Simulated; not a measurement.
# Calculated quadrupolar parameters for BaTiO₃

The cell is an entry of the Crystallography Open Database (COD) whose atoms were relaxed with PBE, the cell held.

```cif
data_structure
_symmetry_space_group_name_H-M 'P 1'
_symmetry_Int_Tables_number 1
_cell_length_a 3.9841
_cell_length_b 4.0184
_cell_length_c 4.0184
_cell_angle_alpha 89.824
_cell_angle_beta 90.000
_cell_angle_gamma 90.000
_cell_volume 64.33
loop_
_atom_site_label
_atom_site_type_symbol
_atom_site_fract_x
_atom_site_fract_y
_atom_site_fract_z
_atom_site_occupancy
Ba1 Ba 0.00000 0.00671 0.00671 1
Ti2 Ti 0.50000 0.52029 0.52029 1
O3 O 0.00000 0.49180 0.49180 1
O4 O 0.50000 0.49323 0.98419 1
O5 O 0.50000 0.98419 0.49323 1
```

Sites (sets of like atoms) are named by element and the number of their first atom in this list.

The numbers come from a DFT calculation (LDA, plane waves and PAW, scalar-relativistic, 420 eV cutoff, Γ-centred 8×8×8 k-points, Fermi–Dirac smearing 0.02 eV).

Conventions: |V_zz| ≥ |V_yy| ≥ |V_xx|, η = (V_xx − V_yy)/V_zz, C_Q = eQV_zz/h.

135Ba: I = 3/2, Q = 153.0 mb; ⁴⁷Ti: I = 5/2, Q = 302.0 mb; 17O: I = 5/2, Q = -25.58 mb. Quadrupole moments are those of Pyykkö's year-2017 table.

```
site  atoms (order as listed)                                                first shell  V_zz (10²¹ V/m²)     η  C_Q (MHz)
  Ba                        1                                        12 O at 2.76–2.93 Å              0.56  0.44       2.07
  Ti                        2                                         6 O at 1.87–2.16 Å              0.87  0.46       6.33
  O3                        3       2 Ti at 2.00 Å, angle 171°; also 4 Ba at 2.76–2.93 Å              2.57  0.02      -1.59
  O4                     4, 5  2 Ti at 1.87–2.16 Å, angle 174°; also 4 Ba at 2.79–2.87 Å              1.69  0.02      -1.04
```

At O3 and O4 V_zz points along the line of its two bonds (within 4°) in each case.

At this cell the LDA pressure is -7 GPa, so with LDA the cell would shrink if it were relaxed. Without spin–orbit coupling (the program notes it for Ba) the gradients can shift by some per cent, and by up to a factor of two, as the program warns.

The run took 19 s of wall time (18 s of CPU time) and 0.54 GiB at its peak, on 1 thread of Intel Xeon Platinum 8488C (Sapphire Rapids) (x86_64; 16 cores open to the job, memory cap 3.0 GiB, no GPU), a shared host with a load of 0.6 a core.
